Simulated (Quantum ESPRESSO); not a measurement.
Set up this calculation in Quantum ESPRESSO 7.5, as the native input.

* Task: single point
* Functional: PBE
* Potentials or basis: SSSP 1.3 efficiency PBE
* Cutoff: 748 eV
* Density cutoff: 5987 eV
* k mesh: 6 × 6 × 5
* Occupations: fermi-dirac, width 0.05 eV
* Spin: no spin polarisation
* Mixing beta: 0.5
* Most SCF iterations: 120
* SCF threshold: 1.2e-09 Ry

Crystal: MgSe5.

```
Mg Se
1.0
     5.75947    0.00000    0.00000
    -2.87974    4.98785    0.00000
     0.00000    0.00000    5.34493
Mg Se
1 5
Direct
  0.33333 0.66667 0.13262
  0.46181 0.53819 0.76775
  0.46181 0.92361 0.76775
  0.07639 0.53819 0.76775
  0.00000 0.00000 0.69640
  0.00000 0.00000 0.09548
```

The cell was built by a generator and needn't be a form met in nature.

The input as run:

pw.in

```
&CONTROL
  calculation = 'scf'
  prefix = 'pwscf'
  outdir = './tmp'
  pseudo_dir = './pseudo'
  tprnfor = .true.
  tstress = .true.
  disk_io = 'nowf'
/
&SYSTEM
  ibrav = 0
  nat = 6
  ntyp = 2
  ecutwfc = 55
  ecutrho = 440
  nbnd = 24
  occupations = 'smearing'
  smearing = 'fd'
  degauss = 0.00367493
/
&ELECTRONS
  conv_thr = 1.2d-09
  electron_maxstep = 120
  mixing_beta = 0.5
/
ATOMIC_SPECIES
Mg    24.3050 Mg.pbe-n-kjpaw_psl.0.3.0.UPF
Se    78.9710 Se_pbe_v1.uspp.F.UPF
CELL_PARAMETERS angstrom
   5.7594720200    0.0000000000    0.0000000000
  -2.8797360100    4.9878490800    0.0000000000
   0.0000000000    0.0000000000    5.3449252900
ATOMIC_POSITIONS crystal
Mg     0.3333333300    0.6666666700    0.1326236000
Se     0.4618061200    0.5381938800    0.7677512700
Se     0.4618061200    0.9236122500    0.7677512700
Se     0.0763877500    0.5381938800    0.7677512700
Se     0.0000000000    0.0000000000    0.6964027300
Se     0.0000000000    0.0000000000    0.0954837500
K_POINTS automatic
6 6 5 0 0 0
```

Potentials or basis: SSSP 1.3 efficiency PBE.

Launch:

```sh
$ OMP_NUM_THREADS=1 pw.x -in pw.in > pw.out
```

Results of the run:

```
Pressure               : 19.6 GPa
Largest force          : 6.846 eV/Å
Band gap on the k mesh : none (metal or under the smearing width)
```

Caveat: so large a pressure means that the cell lies far from this level's equilibrium, or that cutoff or potentials fall short; forces of over 1 eV/Å show positions far from the minimum, so gaps and moduli don't describe the material at rest.

Wall time 2.2 min on 1 thread of Intel(R) Xeon(R) Platinum 8259CL CPU @ 2.50GHz (Skylake/Cascade Lake), with other jobs on the host, peak memory 0.68 GiB.
